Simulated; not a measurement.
# AlN: a trial structure relaxed, part 2 of 2

The task: take a trial cell of AlN to zero force and stress.

DFT PBE, scalar-relativistic, plane waves, PAW.

### Step 4. Final relaxation

The end of the coarse run is made exact in the group found at a tolerance of 0.06 Å and reduced to its primitive cell.

input.yaml

```yaml
crystal:
  lattice:
    - [5.7515186841, 0.0, 0.0]
    - [0.0, 3.2047329582, 0.0]
    - [0.0, 0.0, 5.2389925607]
  atoms:
    - { symbol: Al, position: [0.1642791922, 0.25, 0.5952124202] }
    - { symbol: Al, position: [0.3357208078, 0.75, 0.0952124202] }
    - { symbol: Al, position: [0.6642791922, 0.25, 0.9047875798] }
    - { symbol: Al, position: [0.8357208078, 0.75, 0.4047875798] }
    - { symbol: "N", position: [0.8214544207, 0.25, 0.597932937] }
    - { symbol: "N", position: [0.6785455793, 0.75, 0.097932937] }
    - { symbol: "N", position: [0.3214544207, 0.25, 0.902067063] }
    - { symbol: "N", position: [0.1785455793, 0.75, 0.402067063] }
basis:
  ecutwfc: 420
kpoints:
  mp_grid: { grid: [4, 8, 4] }
hamiltonian:
  xc: pbe
scf:
  occupations: { method: gaussian, width: 0.02 }
output:
  forces: true
  stress: true
  eigenvalues: true
  write_density: true
  write_potential: true
  elf: true
  volumetric_format: npy
relax:
  adjacent_minimum: "off"
  f_tol: 0.01
  max_steps: 80
  cell: { stress_tol: 0.05 }
```

The run is started by

```console
dft run input.yaml --threads 1 --pin off --max-ram 2560MiB --backend cpu --events-out ev --progress --plain --runs-dir out
```

Log:

```text
Warning: RAYON_NUM_THREADS=1 ignored (pool sized by the plan → 1); use --threads N
[... 9 set-up lines as earlier in the session ...]
Crystal: 8 atoms, lattice volume = 96.566 Å³
Basis set: ecut = 420 eV, 1893 PW (Γ), exchange–correlation on 80×48×72 points (8 copies of the dense FFT grid, shifted against one another)
Bands: 24, of which v1, the nominal top of the filled ones, is band 16 counted from 1 (15 counted from 0)
[... 1 set-up line as earlier in the session ...]
Space group: Pnma (ITA 62), of the structure as read, at distance tolerance 4.6e-5 Å
k-points: 45 of 128
[... 8 set-up lines as earlier in the session ...]
SCF iter   1: F=—  HF=-3696.095181 eV  |F-HF|=—  |Δ(HF+E_count)|=         —  Δρ=1.57e-3  dr2=1.41e-3  ethr=1.77e-3  ⟨swp⟩=6.6  Hψ=5998  notcnv=0
preconditioner: auto → none  [insulator: Δε(μ)=3.482 eV  Ē_g=12.666 eV  σ=0.020 eV  W_gap=1.00  n_scr=16 (ndim 8)  ℏωp=21.4 eV  f_vac=0.000  D(μ)=0.00/eV (n_scr^D=0)  ε∞_Penn≈3.8]
SCF iter   2: F=—  HF=-3696.095601 eV  |F-HF|=—  |Δ(HF+E_count)|=   4.20e-4  Δρ=7.24e-4  dr2=2.94e-4  ethr=4.41e-6  ⟨swp⟩=2.4  Hψ=2207  notcnv=0  defer=92
SCF iter   3: F=—  HF=-3696.095883 eV  |F-HF|=—  |Δ(HF+E_count)|=   2.82e-4  Δρ=1.19e-4  dr2=1.42e-5  ethr=9.20e-7  ⟨swp⟩=2.0  Hψ=1481  notcnv=0  defer=92
SCF iter   4: F=—  HF=-3696.096521 eV  |F-HF|=—  |Δ(HF+E_count)|=   6.38e-4  Δρ=3.94e-5  dr2=8.07e-7  ethr=4.43e-8  ⟨swp⟩=2.1  Hψ=1511  notcnv=0  defer=92
iter 5 did not close the SCF: its close was put off for the readings that it lacked (scf_convergence_deferred on its scf_iter line)
SCF iter   5: F=-3696.096522 eV  HF=-3696.096522 eV  |F-HF|=2.52e-8  |Δ(HF+E_count)|=   8.91e-7  Δρ=7.36e-6  dr2=2.99e-8  ethr=2.52e-9  ⟨swp⟩=2.6  Hψ=1813  notcnv=0  defer=92
SCF iter   6: F=-3696.096522 eV  HF=-3696.096522 eV  |F-HF|=3.82e-10  |Δ(HF+E_count)|=   3.54e-8  Δρ=1.44e-6  dr2=1.45e-9  ethr=9.33e-11  ⟨swp⟩=9.4  Hψ=6791  notcnv=0
SCF 1 converged in 6 iterations: F = -3696.096522 eV  dr2 = 1.45e-9
relax step   1: F+E_penalty+E_count = -3696.09652185 eV  Δ(F+E_penalty+E_count) = +0.000e0 eV  max|allowed force component| = 4.087e-3 eV/Å  Δτ_max = 0.0000 Å  P = +0.087 GPa  Ω = 96.566 Å³  (6 SCF iters, dr2 threshold 1.00e-7 eV, accepted)
Crystal: 8 atoms, lattice volume = 96.641 Å³
Basis set: ecut = 420 eV, 1897 PW (Γ), exchange–correlation on 80×48×72 points (8 copies of the dense FFT grid, shifted against one another)
[... 2 set-up lines as earlier in the session ...]
iter 1 solved again at ethr=1.70e-7 eV; its pass at ethr=3.10e-3 eV (dr2=5.44e-5 eV) is discarded
SCF iter   1: F=—  HF=-3696.095938 eV  |F-HF|=—  |Δ(HF+E_count)|=         —  Δρ=2.44e-4  dr2=5.80e-5  ethr=1.70e-7  ⟨swp⟩=2.4  Hψ=5922  notcnv=0
preconditioner: auto → none  [insulator: Δε(μ)=3.477 eV  Ē_g=12.662 eV  σ=0.020 eV  W_gap=1.00  n_scr=16 (ndim 8)  ℏωp=21.4 eV  f_vac=0.000  D(μ)=0.00/eV (n_scr^D=0)  ε∞_Penn≈3.8]
SCF iter   2: F=—  HF=-3696.096567 eV  |F-HF|=—  |Δ(HF+E_count)|=   6.30e-4  Δρ=1.04e-4  dr2=7.51e-6  ethr=1.70e-7  ⟨swp⟩=2.2  Hψ=1639  notcnv=0
SCF iter   3: F=—  HF=-3696.096569 eV  |F-HF|=—  |Δ(HF+E_count)|=   1.79e-6  Δρ=2.50e-5  dr2=4.02e-7  ethr=2.35e-8  ⟨swp⟩=2.1  Hψ=1796  notcnv=0
iter 4 did not close the SCF: its close was put off for the readings that it lacked (scf_convergence_deferred on its scf_iter line)
SCF iter   4: F=-3696.096569 eV  HF=-3696.096569 eV  |F-HF|=6.37e-9  |Δ(HF+E_count)|=   2.40e-7  Δρ=3.73e-6  dr2=6.82e-9  ethr=1.26e-9  ⟨swp⟩=2.4  Hψ=1811  notcnv=0
iter 5 did not close the SCF: its close was put off for the readings that it lacked (scf_convergence_deferred on its scf_iter line)
SCF iter   5: F=-3696.096569 eV  HF=-3696.096569 eV  |F-HF|=3.52e-10  |Δ(HF+E_count)|=   7.66e-9  Δρ=7.38e-7  dr2=3.11e-10  ethr=2.13e-11  ⟨swp⟩=2.1  Hψ=1656  notcnv=0
SCF iter   6: F=-3696.096569 eV  HF=-3696.096569 eV  |F-HF|=3.64e-12  |Δ(HF+E_count)|=  4.33e-10  Δρ=9.36e-8  dr2=6.98e-12  ethr=1.00e-12  ⟨swp⟩=4.0  Hψ=5033  notcnv=0
SCF 2 converged in 6 iterations: F = -3696.096569 eV  dr2 = 6.98e-12
relax step   2: F+E_penalty+E_count = -3696.09656943 eV  Δ(F+E_penalty+E_count) = -4.759e-5 eV  max|allowed force component| = 4.123e-3 eV/Å  Δτ_max = 0.0016 Å  P = +0.040 GPa  Ω = 96.641 Å³  energy of the carried Pulay correction = -1.812e-4 eV  (6 SCF iters, dr2 threshold 2.49e-7 eV, accepted)
Crystal: 8 atoms, lattice volume = 96.772 Å³
iter 1 solved again at ethr=1.50e-6 eV; its pass at ethr=3.10e-3 eV (dr2=4.80e-4 eV) is discarded
SCF iter   1: F=—  HF=-3696.095933 eV  |F-HF|=—  |Δ(HF+E_count)|=         —  Δρ=6.53e-4  dr2=4.87e-4  ethr=1.50e-6  ⟨swp⟩=2.2  Hψ=5895  notcnv=0
preconditioner: auto → none  [insulator: Δε(μ)=3.462 eV  Ē_g=12.658 eV  σ=0.020 eV  W_gap=1.00  n_scr=16 (ndim 8)  ℏωp=21.4 eV  f_vac=0.000  D(μ)=0.00/eV (n_scr^D=0)  ε∞_Penn≈3.8]
SCF iter   2: F=—  HF=-3696.095803 eV  |F-HF|=—  |Δ(HF+E_count)|=   1.29e-4  Δρ=2.71e-4  dr2=5.25e-5  ethr=1.50e-6  ⟨swp⟩=2.4  Hψ=1705  notcnv=0
SCF iter   3: F=—  HF=-3696.096427 eV  |F-HF|=—  |Δ(HF+E_count)|=   6.23e-4  Δρ=6.92e-5  dr2=2.49e-6  ethr=1.64e-7  ⟨swp⟩=2.0  Hψ=1767  notcnv=0
SCF iter   4: F=—  HF=-3696.096427 eV  |F-HF|=—  |Δ(HF+E_count)|=   4.39e-7  Δρ=8.25e-6  dr2=3.37e-8  ethr=7.79e-9  ⟨swp⟩=2.2  Hψ=1804  notcnv=0
iter 5 did not close the SCF: its close was put off for the readings that it lacked (scf_convergence_deferred on its scf_iter line)
SCF iter   5: F=-3696.096427 eV  HF=-3696.096427 eV  |F-HF|=1.80e-9  |Δ(HF+E_count)|=   2.35e-8  Δρ=1.99e-6  dr2=1.58e-9  ethr=1.05e-10  ⟨swp⟩=2.0  Hψ=1620  notcnv=0
SCF iter   6: F=-3696.096427 eV  HF=-3696.096427 eV  |F-HF|=7.28e-12  |Δ(HF+E_count)|=   2.14e-9  Δρ=1.81e-7  dr2=1.86e-11  ethr=4.95e-12  ⟨swp⟩=4.0  Hψ=5067  notcnv=0
SCF 3 converged in 6 iterations: F = -3696.096427 eV  dr2 = 1.86e-11
relax step   3: F+E_penalty+E_count = -3696.09642708 eV  Δ(F+E_penalty+E_count) = +1.424e-4 eV  max|allowed force component| = 8.421e-3 eV/Å  Δτ_max = 0.0057 Å  P = -0.021 GPa  Ω = 96.772 Å³  energy of the carried Pulay correction = -4.963e-4 eV  (6 SCF iters, accepted)
[... 12 lines left out ...]
relax step   4: F+E_penalty+E_count = -3696.09642376 eV  Δ(F+E_penalty+E_count) = +3.317e-6 eV  max|allowed force component| = 8.931e-3 eV/Å  Δτ_max = 0.0018 Å  P = -0.019 GPa  Ω = 96.779 Å³  energy of the carried Pulay correction = -5.109e-4 eV  (6 SCF iters, accepted)
[... 12 lines left out ...]
relax step   5: F+E_penalty+E_count = -3696.09644018 eV  Δ(F+E_penalty+E_count) = -1.642e-5 eV  max|allowed force component| = 2.394e-3 eV/Å  Δτ_max = 0.0008 Å  P = -0.006 GPa  Ω = 96.776 Å³  energy of the carried Pulay correction = -5.060e-4 eV  (6 SCF iters, accepted)
[... 10 lines left out ...]
relax step   6: F+E_penalty+E_count = -3696.09697405 eV  Δ(F+E_penalty+E_count) = -5.339e-4 eV  max|allowed force component| = 2.367e-3 eV/Å  Δτ_max = 0.0000 Å  P = +0.004 GPa  Ω = 96.776 Å³  stress off target by 5.38e-2 GPa  SCF on the basis re-selected at this cell (its energy is not comparable with the rows above)  (6 SCF iters)
[... 14 lines left out ...]
relax step   7: F+E_penalty+E_count = -3696.09694735 eV  Δ(F+E_penalty+E_count) = +2.669e-5 eV  max|allowed force component| = 9.024e-5 eV/Å  Δτ_max = 0.0007 Å  P = +0.004 GPa  Ω = 96.791 Å³  energy of the carried Pulay correction = -3.441e-5 eV  (6 SCF iters, accepted)
iter 1 solved again at ethr=7.66e-8 eV; its pass at ethr=3.10e-3 eV (dr2=2.45e-5 eV) is discarded
SCF iter   1: F=—  HF=-3696.096378 eV  |F-HF|=—  |Δ(HF+E_count)|=         —  Δρ=7.75e-6  dr2=2.58e-8  ethr=7.66e-8  ⟨swp⟩=3.0  Hψ=9167  notcnv=0
SCF iter   2: F=—  HF=-3696.096999 eV  |F-HF|=—  |Δ(HF+E_count)|=   6.20e-4  Δρ=4.55e-6  dr2=1.17e-8  ethr=8.07e-11  ⟨swp⟩=3.1  Hψ=2350  notcnv=0
SCF iter   3: F=—  HF=-3696.096999 eV  |F-HF|=—  |Δ(HF+E_count)|=   4.79e-9  Δρ=2.97e-6  dr2=3.74e-9  ethr=3.65e-11  ⟨swp⟩=1.0  Hψ=1104  notcnv=0
SCF iter   4: F=—  HF=-3696.096999 eV  |F-HF|=—  |Δ(HF+E_count)|=   8.63e-9  Δρ=1.45e-6  dr2=7.66e-10  ethr=1.17e-11  ⟨swp⟩=2.0  Hψ=1615  notcnv=0
iter 5 did not close the SCF: its close was put off for the readings that it lacked (scf_convergence_deferred on its scf_iter line)
SCF iter   5: F=-3696.096999 eV  HF=-3696.096999 eV  |F-HF|=2.05e-11  |Δ(HF+E_count)|=   2.51e-9  Δρ=3.32e-7  dr2=5.15e-11  ethr=2.39e-12  ⟨swp⟩=2.4  Hψ=1780  notcnv=0
SCF iter   6: F=-3696.096999 eV  HF=-3696.096999 eV  |F-HF|=3.64e-12  |Δ(HF+E_count)|=  2.14e-11  Δρ=1.96e-7  dr2=1.77e-11  ethr=1.00e-12  ⟨swp⟩=4.0  Hψ=4307  notcnv=0
SCF 8 converged in 6 iterations: F = -3696.096999 eV  dr2 = 1.77e-11
relax step   8: F+E_penalty+E_count = -3696.09699883 eV  Δ(F+E_penalty+E_count) = -5.148e-5 eV  max|allowed force component| = 9.872e-5 eV/Å  Δτ_max = 0.0000 Å  P = +0.005 GPa  Ω = 96.791 Å³  stress off target by 6.22e-3 GPa  SCF on the basis re-selected at this cell (its energy is not comparable with the rows above)  (6 SCF iters)
basis re-selected at this cell: Δ(F+E_penalty+E_count) = -5.148e-5 eV, ΔP = +0.000 GPa vs the last step (what re-selecting the basis moved, of the pressure what is left beyond the Pulay correction that the steps carried, after the strain that the cell walked since its last selection, with what the two solves' SCF thresholds leave and, on support functions, any second-order correction that the steps lacked; it is no measure of the basis error at this ecutwfc). This SCF's stress stands 6.22e-3 GPa from its target on what of the cell is left free (relax.cell.stress_tol is 5.00e-2 GPa) and its largest allowed force component is 9.87e-5 eV/Å (relax.f_tol is 1.00e-2 eV/Å): within both
SCF converged after 6 iterations
Free energy (F): -3696.096999 eV
Harris-Foulkes:  -3696.096999 eV  (|F-HF|=3.64e-12)
Internal energy: -3696.096999 eV  (E = F + TS)
E sigma→0 (E₀):  -3696.096999 eV
Fermi energy:    7.055126 eV
--- Per-component energies (eV) ---
  E_band       = 9.720067
  E_kinetic    = 633.484538
  E_local      = -1098.509902  (includes V_loc(G=0)·N_el)
  E_nonlocal   = 221.174997
  E_hartree    = 387.742560
  E_xc         = -405.533024
  E_vxc        = -429.341035  (∫ρ·V_xc dr)
  E_paw        = -2380.175345  (= ΣΔE_a)
  E_vpaw       = -92.573990  (= ΣTr[D̂ρ^β])
  E_aug_tail   = 0.000390  (compensation charges beyond the density's cutoff)
  E_ewald      = -1054.281212
  E_smearing   = -0.000000  (= −TS)
  E_closure    = 0.000000  (closes the sum)
  Σ components = -3696.096999   (vs F -3696.096999, Δ=0.00e0)
--- Forces (eV/Å), atoms counted from 1 ---
  atom   1  Al    -0.00000100    -0.00000000     0.00002780
  atom   2  Al     0.00000100    -0.00000000     0.00002780
  atom   3  Al    -0.00000100     0.00000000    -0.00002780
  atom   4  Al     0.00000100     0.00000000    -0.00002780
  atom   5  N      0.00001626     0.00000000     0.00009872
  atom   6  N     -0.00001626    -0.00000000     0.00009872
  atom   7  N      0.00001626     0.00000000    -0.00009872
  atom   8  N     -0.00001626    -0.00000000    -0.00009872
  max |Σ_I F_I| component: 1.73e-18 eV/Å
--- Stress (GPa, compression-positive) ---
        0.006220       0.000000       0.000000
        0.000000       0.005621       0.000000
        0.000000       0.000000       0.001979
  P = ⅓ Tr σ = 0.0046 GPa (0.046 kbar)
--- Band table (eV; the first three rows and the last of 45) ---
  k-point 0: bands = ["-9.4080", "-7.9943", "-7.5474", "-6.8158", "0.2106", "0.7594", "1.9322", "1.9702", "3.0603", "3.1089", "4.0155", "4.5928", "4.6378", "5.1563", "5.1752", "5.3267", "8.7836", "11.1240", "11.4143", "12.2256", "13.3678", "14.9151", "14.9179", "15.8240"]
  k-point 1: bands = ["-9.2425", "-8.2635", "-7.4321", "-6.8977", "0.0192", "1.1648", "1.4941", "2.4678", "3.2251", "3.7698", "3.8620", "3.9758", "4.6765", "4.8721", "5.0513", "5.0907", "9.6038", "11.0931", "11.9046", "12.3516", "13.5325", "14.4032", "14.8748", "15.0921"]
  k-point 2: bands = ["-8.7995", "-8.7995", "-7.1538", "-7.1538", "0.3264", "0.3264", "2.6818", "2.6818", "3.5252", "3.5252", "3.6604", "3.6604", "4.6497", "4.6497", "4.8821", "4.8821", "10.8756", "10.8756", "12.7169", "12.7169", "13.3652", "13.3652", "14.2157", "14.2157"]
  k-point 44: bands = ["-7.3940", "-7.3940", "-7.3940", "-7.3940", "0.2023", "0.2023", "0.2023", "0.2023", "3.7282", "3.7282", "3.7282", "3.7282", "4.2254", "4.2254", "4.2254", "4.2254", "11.4169", "11.4169", "11.4169", "11.4169", "14.0447", "14.0447", "14.0447", "14.0447"]
--- Relaxed structure (6 steps of the walk, 6 accepted, 2 SCFs on fresh bases) ---
  F+E_penalty+E_count = -3696.09699883 eV   max|allowed force component| = 9.872e-5 eV/Å   (the final SCF, on the basis selected at the relaxed cell)
  cell:  # Å, volume = 96.7913 Å³
    - [5.780289223802649, 3.0175666717915326e-35, -8.116921233803225e-19]
    - [1.6813812466104657e-35, 3.20411791612584, -6.837171890904533e-55]
    - [-7.393610678383322e-19, 1.4902913134992243e-54, 5.2261049501946575]
  atoms:
    - { symbol: Al, position: [0.16388902246588777, 0.25, 0.5947446028024672] }
    - { symbol: Al, position: [0.33611097753411223, 0.75, 0.09474460280246728] }
    - { symbol: Al, position: [0.6638890224658877, 0.25, 0.9052553971975327] }
    - { symbol: Al, position: [0.8361109775341122, 0.75, 0.4052553971975326] }
    - { symbol: N, position: [0.8227088160024675, 0.25, 0.5991185557482225] }
    - { symbol: N, position: [0.6772911839975325, 0.75, 0.09911855574822245] }
    - { symbol: N, position: [0.3227088160024676, 0.25, 0.9008814442517774] }
    - { symbol: N, position: [0.1772911839975324, 0.75, 0.40088144425177763] }
```

Run time: 38 s. Hardware: 1 thread of Arm Neoverse V2, shared host; peak memory 0.38 GiB.

Relaxation path:

```csv
step,E - E(step 1) (eV/cell),largest force component (eV/Å),pressure (GPa),volume (Å³)
1,0.0000,0.0041,0.09,96.57
2,0.0000,0.0041,0.04,96.64
3,0.0001,0.0084,-0.02,96.77
4,0.0001,0.0089,-0.02,96.78
5,0.0001,0.0024,-0.01,96.78
6,-0.0005,0.0024,0.00,96.78
7,-0.0004,0.0001,0.00,96.79
8,-0.0005,0.0001,0.00,96.79
```

Step 1 is the start. Steps 6, 8 each repeat the geometry before them on a plane-wave basis chosen anew, so the energy can jump there without any move.

|  | before | after | change |
| --- | --- | --- | --- |
| a (Å) | 5.752 | 5.780 | +0.5 % |
| b (Å) | 3.205 | 3.204 | 0.0 % |
| c (Å) | 5.239 | 5.226 | -0.2 % |
| volume (Å³/atom) | 12.07 | 12.10 | +0.2 % |
| shortest distance (Å) | 1.844 | 1.845 | 0.0 % |
| space group (0.01 Å) | Pnma | Pnma | same |

Forces and stress were held to the start's 8 operations: a distortion of lower symmetry was not tested.

Density in a lattice plane of the grid's cell (edges 5.78 and 5.23 Å, at 0.250 of the third edge), which holds Al and N.

Values in e/Å³, 10 rows by 12 columns:
```
0.05 0.11 0.51 2.62 3.61 2.03 0.54 0.11 0.06 0.09 0.13 0.07
0.12 0.15 0.45 1.46 2.08 0.96 0.34 0.14 0.16 0.40 0.43 0.23
0.33 0.14 0.16 0.39 0.42 0.23 0.12 0.14 0.45 1.45 2.06 0.96
0.52 0.12 0.06 0.09 0.13 0.07 0.05 0.10 0.53 2.67 3.58 2.06
0.34 0.14 0.10 0.11 0.09 0.04 0.03 0.06 0.30 1.26 2.11 1.02
0.13 0.13 0.16 0.14 0.07 0.03 0.02 0.03 0.10 0.26 0.36 0.24
0.05 0.06 0.08 0.08 0.06 0.03 0.02 0.03 0.05 0.08 0.09 0.07
0.02 0.03 0.05 0.08 0.09 0.07 0.05 0.06 0.08 0.08 0.06 0.03
0.02 0.04 0.10 0.27 0.37 0.24 0.14 0.13 0.15 0.13 0.07 0.03
0.02 0.07 0.29 1.22 2.05 0.98 0.34 0.14 0.09 0.11 0.09 0.04
```
Columns run along the first of these edges and rows up along the second, over one cell in 12 and 10 even steps from the bottom left corner. Atoms in the plane (fractional): Al at (0.16, 0.59), Al at (0.66, 0.91), N at (0.82, 0.60), N at (0.32, 0.90).

ELF in the same plane.

Values, 10 rows by 12 columns:
```
0.05 0.29 0.75 0.65 0.11 0.81 0.80 0.03 0.06 0.02 0.23 0.17
0.27 0.24 0.78 0.87 0.77 0.82 0.72 0.11 0.16 0.67 0.78 0.60
0.74 0.13 0.13 0.69 0.78 0.61 0.27 0.22 0.78 0.87 0.79 0.82
0.82 0.07 0.06 0.02 0.22 0.17 0.06 0.28 0.74 0.63 0.09 0.78
0.52 0.05 0.02 0.07 0.12 0.05 0.03 0.21 0.64 0.79 0.73 0.77
0.14 0.11 0.16 0.18 0.12 0.04 0.01 0.05 0.27 0.57 0.65 0.46
0.05 0.06 0.08 0.08 0.06 0.03 0.02 0.02 0.04 0.08 0.14 0.10
0.02 0.02 0.04 0.09 0.14 0.10 0.05 0.06 0.08 0.08 0.06 0.03
0.01 0.06 0.27 0.57 0.65 0.46 0.15 0.10 0.15 0.18 0.12 0.04
0.02 0.21 0.64 0.80 0.77 0.78 0.51 0.04 0.01 0.06 0.12 0.05
```
Columns run along the first of these edges and rows up along the second, over one cell in 12 and 10 even steps from the bottom left corner. Atoms in the plane (fractional): Al at (0.16, 0.59), Al at (0.66, 0.91), N at (0.82, 0.60), N at (0.32, 0.90).

Both are smooth fields of the valence electrons: close to the nuclei they are not physical.

The highest ELF values outside the cores: 0.89 on the N–Al line, 0.8 Å from N.

### Step 5. Relaxing again on a mesh for the new cell

input.yaml

```yaml
crystal:
  lattice:
    - [5.7802892238, 0.0, 0.0]
    - [0.0, 3.2041179161, 0.0]
    - [0.0, 0.0, 5.2261049502]
  atoms:
    - { symbol: Al, position: [0.1638890225, 0.25, 0.5947446028] }
    - { symbol: Al, position: [0.3361109775, 0.75, 0.0947446028] }
    - { symbol: Al, position: [0.6638890225, 0.25, 0.9052553972] }
    - { symbol: Al, position: [0.8361109775, 0.75, 0.4052553972] }
    - { symbol: "N", position: [0.822708816, 0.25, 0.5991185557] }
    - { symbol: "N", position: [0.677291184, 0.75, 0.0991185557] }
    - { symbol: "N", position: [0.322708816, 0.25, 0.9008814443] }
    - { symbol: "N", position: [0.177291184, 0.75, 0.4008814443] }
basis:
  ecutwfc: 420
kpoints:
  mp_grid: { grid: [4, 8, 6] }
hamiltonian:
  xc: pbe
scf:
  occupations: { method: gaussian, width: 0.02 }
output:
  forces: true
  stress: true
  eigenvalues: true
relax:
  adjacent_minimum: "off"
  f_tol: 0.01
  max_steps: 80
  cell: { stress_tol: 0.05 }
```

The run is started by

```console
dft run input.yaml --threads 1 --pin off --max-ram 2560MiB --backend cpu --events-out ev --progress --plain --runs-dir out
```

Log (excerpt; [...] marks lines left out):

```text
Warning: RAYON_NUM_THREADS=1 ignored (pool sized by the plan → 1); use --threads N
[...]
[... 4 set-up lines as earlier in the session ...]
[...]
Crystal: 8 atoms, lattice volume = 96.791 Å³
Basis set: ecut = 420 eV, 1901 PW (Γ), exchange–correlation on 80×48×72 points (8 copies of the dense FFT grid, shifted against one another)
Bands: 24, of which v1, the nominal top of the filled ones, is band 16 counted from 1 (15 counted from 0)
[... 2 set-up lines as earlier in the session ...]
k-points: 60 of 192
[...]
SCF iter   1: F=—  HF=-3696.095750 eV  |F-HF|=—  |Δ(HF+E_count)|=         —  Δρ=1.57e-3  dr2=1.45e-3  ethr=1.77e-3  ⟨swp⟩=6.5  Hψ=7975  notcnv=0  defer=1
[...]
--- Band table (eV; the first three rows and the last of 60) ---
[... band rows left out ...]
[...]
--- Relaxed structure (1 steps of the walk, 1 accepted, 1 SCFs on fresh bases) ---
  F+E_penalty+E_count = -3696.09710036 eV   max|allowed force component| = 9.422e-5 eV/Å   (the final SCF, on the basis selected at the relaxed cell)
  cell:  # Å, volume = 96.7913 Å³
    - [5.7802892238, 0.0, 0.0]
    - [0.0, 3.2041179161, 0.0]
    - [0.0, 0.0, 5.2261049502]
  atoms:
    - { symbol: Al, position: [0.1638890225, 0.24999999999999997, 0.5947446027999999] }
    - { symbol: Al, position: [0.3361109775, 0.75, 0.09474460279999998] }
    - { symbol: Al, position: [0.6638890225, 0.24999999999999997, 0.9052553971999999] }
    - { symbol: Al, position: [0.8361109774999999, 0.75, 0.4052553971999999] }
    - { symbol: N, position: [0.8227088159999999, 0.24999999999999997, 0.5991185556999999] }
    - { symbol: N, position: [0.677291184, 0.75, 0.0991185557] }
    - { symbol: N, position: [0.322708816, 0.24999999999999997, 0.9008814442999998] }
    - { symbol: N, position: [0.17729118399999996, 0.75, 0.40088144429999995] }
```

It took 13 s on 1 thread of Arm Neoverse V2, shared host; peak memory 0.4 GiB.

Relaxation path:

| step | energy from step 1 (eV/cell) | largest force component (eV/Å) | pressure (GPa) | volume (Å³) |
| --- | --- | --- | --- | --- |
| 1 | 0.0000 | 0.0001 | 0.01 | 96.79 |
| 2 | 0.0000 | 0.0001 | 0.01 | 96.79 |

Step 1 is the start. Step 2 repeats the geometry before it on a plane-wave basis chosen anew for that cell, so its energy need not be comparable with the rows above.

|  | before | after | change |
| --- | --- | --- | --- |
| a (Å) | 5.780 | 5.780 | 0.0 % |
| b (Å) | 3.204 | 3.204 | 0.0 % |
| c (Å) | 5.226 | 5.226 | 0.0 % |
| volume (Å³/atom) | 12.10 | 12.10 | 0.0 % |
| shortest distance (Å) | 1.845 | 1.845 | 0.0 % |
| space group (0.01 Å) | Pnma | Pnma | same |

The run keeps the 8 symmetry operations of the start, so it could not have lowered the symmetry.

### Step 6. Results

What follows sums up all 2 parts. Changes of volume or cell count from the first structure of part 1.

```
                                                              quantity                                                                      value
                                symmetry at the end (tolerance 0.02 Å)                                                  space group Pnma (No. 62)
                                                     conventional cell  a = 5.780 Å, b = 3.204 Å, c = 5.226 Å, α = 90.00°, β = 90.00°, γ = 90.00°
                                                                volume                                                              12.10 Å³/atom
energy over the elements (uncorrected; H, N, O, F and Cl as molecules)                                                              -1.25 eV/atom
                                                       gap on the mesh                                                                    3.46 eV
```

**Reading.** The space group Pnma (No. 62) is kept, and the volume per atom grows by 52.0 % from the first guess. It lies below the elements, which doesn't yet make it stable: competing phases were not computed in this session. No finished test with a distortion of lower symmetry is shown, so the end may be a saddle point.
